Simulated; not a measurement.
Calculated with an electronic-structure code: CrBrO, relaxation

Run with:

```bash
dft run input.yaml --threads 2 --pin off --max-ram 4096MiB --backend cpu --events-out ev --progress --plain --runs-dir out
```

input.yaml:

```yaml
crystal:
  lattice:
    - [3.881774, -0.000916, -0.029508]
    - [-0.000766, 3.216286, -0.021566]
    - [-0.06386, -0.055783, 8.557333]
  atoms:
    - { symbol: Cr, position: [0.25885, 0.259218, 0.099862] }
    - { symbol: Cr, position: [0.753478, 0.755744, 0.89921] }
    - { symbol: O, position: [0.256812, 0.751706, 0.962761] }
    - { symbol: O, position: [0.769938, 0.267783, 0.030929] }
    - { symbol: Br, position: [0.239321, 0.757258, 0.324064] }
    - { symbol: Br, position: [0.763031, 0.259026, 0.682391] }
kpoints:
  mp_grid: { grid: [5, 6, 2], shift: [0.5, 0.0, 0.0] }
magnetization:
  spin_polarized: true
scf:
  occupations: { method: fermi_dirac }
  lower_state_search: "off"
hamiltonian:
  pseudopotentials: { kind: paw }
  xc: r2scan
basis:
  ecutwfc: 500
  fft_grid_basis: typed
relax:
  max_steps: 40
  cell: { p_target: 0.0 }
  f_tol: 0.03
output:
  forces: true
  stress: true
  eigenvalues: true
  bader: false
  populations: true
  elf: true
  write_potential: true
  volumetric_format: npy
  dos:
    e_range: [-12, 8]
    de: 0.05
    projected: { site_lists: { Br: [Br], Cr: [Cr], O: [O] } }
checkpoint:
  read: saved_state
```

Origin of the cell: a strained cell with displaced atoms, so it need not be a known compound.

The smearing width isn't typed, so it takes its default of 0.1 eV.

The saved state is a converged single point of the same cell, with its larger moments on Cr1 up, Cr2 up.

Output (shortened):

```
band count auto-derived: 37 (N_el = 54.0; filled up to band 27; 33 by the electrons, moments and atoms)
Pseudopotentials: kind: paw
Pseudopotential: Cr, paw, valence charge 14, recommended cutoff 500 eV (meta_gga), Cr.paw
Pseudopotential: O, paw, valence charge 6, recommended cutoff 500 eV (meta_gga), O.paw
Pseudopotential: Br, paw, valence charge 7, recommended cutoff 500 eV (meta_gga), Br.paw
Functional definition: r2SCAN
  exchange = r2scan_x(k0 = k0, k1 = k1, a1 = a1)
  correlation = r2scan_c
Crystal: 6 atoms, lattice volume = 106.827 Å³
Basis set: ecut = 500 eV, 2699 PW (Γ), exchange–correlation on 120×96×256 points (64 copies of the dense FFT grid, shifted against one another)
Bands: 37, of which v1, the nominal top of the filled ones, is band 27 counted from 1 (26 counted from 0)
[… 13 lines left out …]
Initial density: read from a saved state, or passed on in memory by an earlier SCF of this step, an earlier step, the calling program or the single point that the run made first
Functional: x = r2scan, c = r2scan; τ floored in thin density (d = 2e-4 eV/Å³)
SCF iter   1: F=-13493.523871 eV  HF=-13493.138751 eV  Δρ=7.41e-3  dr2=4.55e-3  dr2_τ=1.33e-2  dr2_m=2.24e-2  M=6.000 μB ∫|m|=6.243 μB
SCF iter   2: F=-13493.547709 eV  HF=-13493.353924 eV  Δρ=5.37e-3  dr2=3.29e-3  dr2_τ=7.12e-3  dr2_m=1.18e-2  M=6.000 μB ∫|m|=6.230 μB
SCF iter   3: F=-13493.551864 eV  HF=-13493.552337 eV  Δρ=1.66e-3  dr2=6.56e-3  dr2_τ=2.64e-4  dr2_m=4.04e-4  M=6.000 μB ∫|m|=6.220 μB
SCF iter   4: F=-13493.556865 eV  HF=-13493.556794 eV  Δρ=3.04e-4  dr2=4.37e-4  dr2_τ=1.52e-5  dr2_m=2.32e-5  M=6.000 μB ∫|m|=6.221 μB
SCF iter   5: F=-13493.556978 eV  HF=-13493.557086 eV  Δρ=2.20e-4  dr2=2.56e-4  dr2_τ=3.27e-6  dr2_m=1.13e-5  M=6.000 μB ∫|m|=6.221 μB
SCF iter   6: F=-13493.557115 eV  HF=-13493.557132 eV  Δρ=9.86e-5  dr2=4.88e-5  dr2_τ=4.44e-7  dr2_m=2.92e-6  M=6.000 μB ∫|m|=6.221 μB
SCF iter   7: F=-13493.557130 eV  HF=-13493.557135 eV  Δρ=5.11e-5  dr2=1.47e-5  dr2_τ=1.19e-7  dr2_m=8.39e-7  M=6.000 μB ∫|m|=6.221 μB
SCF iter   8: F=-13493.557136 eV  HF=-13493.557137 eV  Δρ=2.68e-5  dr2=3.86e-6  dr2_τ=3.88e-8  dr2_m=1.93e-7  M=6.000 μB ∫|m|=6.221 μB
SCF iter   9: F=-13493.557137 eV  HF=-13493.557138 eV  Δρ=1.52e-5  dr2=1.71e-6  dr2_τ=1.29e-8  dr2_m=6.91e-8  M=6.000 μB ∫|m|=6.221 μB
SCF iter  10: F=-13493.557138 eV  HF=-13493.557138 eV  Δρ=1.78e-6  dr2=4.55e-9  dr2_τ=1.88e-10  dr2_m=1.66e-9  M=6.000 μB ∫|m|=6.221 μB
relax step   1: F+E_penalty+E_count = -13493.557138 eV  Δ(F+E_penalty+E_count) = +0.000e0 eV  max|allowed force component| = 1.667e0 eV/Å  Δτ_max = 0.0000 Å  P = +1.812 GPa  Ω = 106.827 Å³  ( […]
relax step   2: F+E_penalty+E_count = -13493.724973 eV  Δ(F+E_penalty+E_count) = -1.678e-1 eV  max|allowed force component| = 7.648e-1 eV/Å  Δτ_max = 0.1623 Å  P = +0.585 GPa  Ω = 110.994 Å³ […]
relax step   3: F+E_penalty+E_count = -13493.780717 eV  Δ(F+E_penalty+E_count) = -5.574e-2 eV  max|allowed force component| = 1.521e-1 eV/Å  Δτ_max = 0.0576 Å  P = +1.709 GPa  Ω = 107.244 Å³ […]
relax step   4: F+E_penalty+E_count = -13493.798101 eV  Δ(F+E_penalty+E_count) = -1.738e-2 eV  max|allowed force component| = 1.396e-1 eV/Å  Δτ_max = 0.0194 Å  P = +0.293 GPa  Ω = 108.137 Å³ […]
relax step   5: F+E_penalty+E_count = -13493.799692 eV  Δ(F+E_penalty+E_count) = -1.591e-3 eV  max|allowed force component| = 3.650e-2 eV/Å  Δτ_max = 0.0082 Å  P = -0.121 GPa  Ω = 108.517 Å³ […]
relax step   6: F+E_penalty+E_count = -13493.799917 eV  Δ(F+E_penalty+E_count) = -2.248e-4 eV  max|allowed force component| = 2.072e-3 eV/Å  Δτ_max = 0.0031 Å  P = -0.003 GPa  Ω = 108.372 Å³ […]
relax step   7: F+E_penalty+E_count = -13493.800617 eV  Δ(F+E_penalty+E_count) = -7.000e-4 eV  max|allowed force component| = 2.143e-3 eV/Å  Δτ_max = 0.0000 Å  P = -0.003 GPa  Ω = 108.372 Å³  stress off target by 1.62e-2 GPa […]
SCF 7 converged in 8 iterations: F = -13493.800617 eV  dr2 = 1.52e-11
basis re-selected at this cell: Δ(F+E_penalty+E_count) = -7.000e-4 eV, ΔP = -0.001 GPa vs the last step (what re-selecting the basis moved, of the pressure what is left beyond the Pulay corre […]
SCF converged after 8 iterations
Magnetization: 6.0000 μB (30.0000 up, 24.0000 down)
Absolute magnetization: 6.2363 μB (∫|ρ↑−ρ↓|, with the PAW one-centre terms)
Spin contamination: 0.0500 ħ² per cell (⟨S²⟩ above its minimum at these occupations)
Per-site moments (μB) at R_I (Å): [(2.453706, 0.815769), (2.453655, 0.815762), (0.020823, 0.815762), (0.020830, 0.815769), (-0.011160, 1.019929), (-0.011154, 1.019910)]
Free energy (F): -13493.800617 eV
Harris-Foulkes:  -13493.800617 eV  (|F-HF|=5.46e-12)
Internal energy: -13493.800526 eV  (E = F + TS)
E sigma→0 (E₀):  -13493.800572 eV
Entropy (-TS):   -0.000091 eV (-0.015 meV/atom)
Fermi energy:    6.882975 eV
--- Per-component energies (eV) ---
  E_band       = -733.305628
  E_kinetic    = 1300.679678
  E_local      = -9059.407113  (includes V_loc(G=0)·N_el)
  E_nonlocal   = 399.025450
  E_hartree    = 4001.682624
  E_xc         = -920.984574
  E_vxc        = -835.481675  (∫ρ·V_xc dr)
  E_paw        = -7269.018944  (= ΣΔE_a)
  E_vpaw       = -590.910218  (= ΣTr[D̂ρ^β])
  E_aug_tail   = 0.002461  (compensation charges beyond the density's cutoff)
  E_vtau       = 49.420827  (kinetic-family band-sum trace: ∫τ·v_τ [+ j·A + Jᵃ·Aᵃ] dr)
  E_ewald      = -1944.855185
  E_core_change = -0.924924  (= ΣΔE_core)
  E_smearing   = -0.000091  (= −TS)
  Σ components = -13493.800617   (vs F -13493.800617, Δ=0.00e0)
--- Forces (eV/Å), atoms counted from 1 ---
  atom   1  Cr    -0.000171    -0.000477    -0.000373
  atom   2  Cr    -0.000762     0.000490    -0.000068
  atom   3  O     -0.001313    -0.000051     0.002143
  atom   4  O      0.001543    -0.000075    -0.000834
  atom   5  Br    -0.000476    -0.000127    -0.000602
  atom   6  Br     0.001161     0.000224    -0.000269
  max |Σ_I F_I| component: 1.83e-5 eV/Å
--- Stress (GPa, compression-positive) ---
       -0.002831       0.000200       0.006374
        0.000200       0.001612       0.008586
        0.006360       0.008576      -0.009071
  P = ⅓ Tr σ = -0.0034 GPa (-0.034 kbar)
--- Relaxed structure (6 steps of the walk, 6 accepted, 1 SCFs on fresh bases) ---
  F+E_penalty+E_count = -13493.800617 eV   max|allowed force component| = 2.143e-3 eV/Å   (the final SCF, on the basis selected at the relaxed cell)
  cell:  # Å, volume = 108.3716 Å³
    - [3.861357, -1.594e-5, -0.003417]
    - [1.796e-6, 3.294204, -0.002545]
    - [-0.006293, -0.006781, 8.519724]
  atoms:
    - { symbol: Cr, position: [0.257262, 0.258854, 0.096715] }
    - { symbol: Cr, position: [0.756597, 0.758058, 0.903024] }
    - { symbol: O, position: [0.256784, 0.758265, 0.953305] }
    - { symbol: O, position: [0.757074, 0.258652, 0.046424] }
    - { symbol: Br, position: [0.257957, 0.759680, 0.313180] }
    - { symbol: Br, position: [0.755756, 0.257226, 0.686568] }
--- Löwdin populations: 6 sites ---
  site symbol       q [e]    m [muB]
     0     Cr     12.8384     2.9065
     1     Cr     12.8384     2.9065
     2      O      6.8028     0.0398
     3      O      6.8028     0.0399
     4     Br      7.2106     0.0023
     5     Br      7.2106     0.0023
  spilling = 0.005490 (of n_electrons = 54.000000)
```

The starting structure.

Space group P1 (No. 1); the run's cell has a = 3.882 Å, b = 3.216 Å, c = 8.558 Å, α = 90.76°, β = 90.86°, γ = 90.02°. Shortest distances: Cr–O 1.94 Å, Br–Cr 2.43 Å, O–O 2.53 Å, Br–O 2.98 Å, Cr–Cr 3.04 Å, Br–Br 3.22 Å.

The relaxed structure.

Space group P-1 (No. 2); the run's cell has a = 3.861 Å, b = 3.294 Å, c = 8.520 Å, α = 90.09°, β = 90.09°, γ = 90.00°. Shortest distances: Cr–O 1.98 Å, Br–Cr 2.47 Å, O–O 2.66 Å, Cr–Cr 3.03 Å, Br–O 3.07 Å, Br–Br 3.29 Å.

```
Free energy lowered by                                                                 : 40.6 meV/atom
Volume change                                                                          : 1.45 %
Final pressure                                                                         : 0.00 GPa
Relaxation steps listed                                                                : 7
Formation energy (elements under the same functional, gases as molecules, uncorrected) : -1.782 eV/atom
Site moments at the end (small spheres, which read low)                                : Cr1 +2.5, Cr2 +2.5 μB
Total moment                                                                           : 6.00 μB
```

It ran for 5.2 min on 2 threads of Arm Neoverse V1, with other jobs on the host, peak memory 0.68 GiB, from a saved density.
